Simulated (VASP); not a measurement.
The system is CdP2C.

```xyz
4
Lattice="2.8781 0.0000 0.0000 -1.4390 2.4925 0.0000 0.0000 0.0000 8.9238" Properties=species:S:1:pos:R:3 pbc="T T T"
Cd    0.0000    1.6616    0.7990
C     1.4390    0.8308    4.6010
P     0.0000    1.6616    3.7594
P     1.4390    0.8308    6.4572
```

The cell was built by a generator and needn't be a form met in nature.

Base run:

| Quantity | Value |
| --- | --- |
| Program | VASP 6.6.1 |
| Functional | PBE |
| Potentials or basis | VASP PAW PBE potentials, release 64 (Cd, C, P) |
| Cutoff | 520 eV |
| k mesh | 9 × 9 × 2 |
| Occupations | fermi-dirac, width 0.02 eV |
| Spin | no spin polarisation |

Its results: band gap on the k mesh none (metal or under the smearing width); pressure 1.7 GPa; largest force 0.278 eV/Å.

**Question.** The run is repeated on the same cell with these changes: functional from PBE to HSE06; k mesh from 9 × 9 × 2 to 6 × 6 × 2. What comes out?

**Answer.** Band gap on the k mesh none (metal or under the smearing width); pressure -0.6 GPa; largest force 0.346 eV/Å.

Several settings changed at once, so the effect can't be laid on one alone.

Caveats: some runs use coarse meshes; the PAW data sets were made with another functional, which shifts forces and pressure a little (some runs).

Not every run made on this cell is shown here.

Wall time of the runs with 4 atoms in the input: PBE single point, 15 s; HSE06 single point, 18 min. They ran on one MPI rank of Intel Xeon 6975P-C (Granite Rapids). Launch command: `mpirun -np 1 vasp_std > vasp.out`. This isn't a like-for-like benchmark. The hosts were shared, so the times are rough.
